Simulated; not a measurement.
The system is MoP.

```
Mo P
1.0
     0.00000    2.47573    2.47573
     2.47573    0.00000    2.47573
     2.47573    2.47573    0.00000
Mo P
1 1
Cartesian
  2.4757 2.4757 2.4757
  0.0000 0.0000 0.0000
```

The cell was built by a generator and needn't be a form met in nature.

```yaml
Program: an electronic-structure code
Task: relaxation of cell and atoms
Functional: HF
Potentials_or_basis: built-in PAW
Cutoff: "420 eV (not typed: the program's choice for these potentials)"
k_mesh: 5 × 5 × 5
Occupations: fermi-dirac, width 0.05 eV
Spin: no spin polarisation
```

At the start: volume 15.17 Å³/atom.

Task: Where does the relaxation end?

Result: It ends after 4 steps and the volume is 14.95 Å³/atom (-1.5 %); space group Fm-3m (No. 225, to 0.05 Å).

The path:
```tsv
step	energy change (eV)	largest force (eV/Å)	volume (Å³)
1	0.0000	0.0000	30.35
2	-0.0043	0.0000	29.72
3	-0.0050	0.0000	29.89
4	-0.0048	0.0000	29.89
```

Final structure:
```yaml
crystal:
  lattice:
    - [0.00000, 2.46330, 2.46330]
    - [2.46330, 0.00000, 2.46330]
    - [2.46330, 2.46330, 0.00000]
  atoms:
    - { symbol: Mo, position: [0.50000, 0.50000, 0.50000] }
    - { symbol: P, position: [0.00000, 0.00000, 0.00000] }
```

Caveat: the k mesh is coarse (spacing up to 0.44 Å⁻¹), so the values aren't converged, least of all with exact exchange; the plane-wave basis is chosen anew once the cell has moved, so the energies of steps on either side of that aren't comparable; the PAW data sets come from PBE, with cores solved anew for the run's functional, which leaves a small shift of forces and pressure.

The HF cell relaxation behind this (2 atoms in its input) took 92 s of wall time on one NVIDIA H100 GPU, with 2 threads of AMD EPYC 7R13 (Zen 3). The host was shared, so the time is rough. The program was a development build.
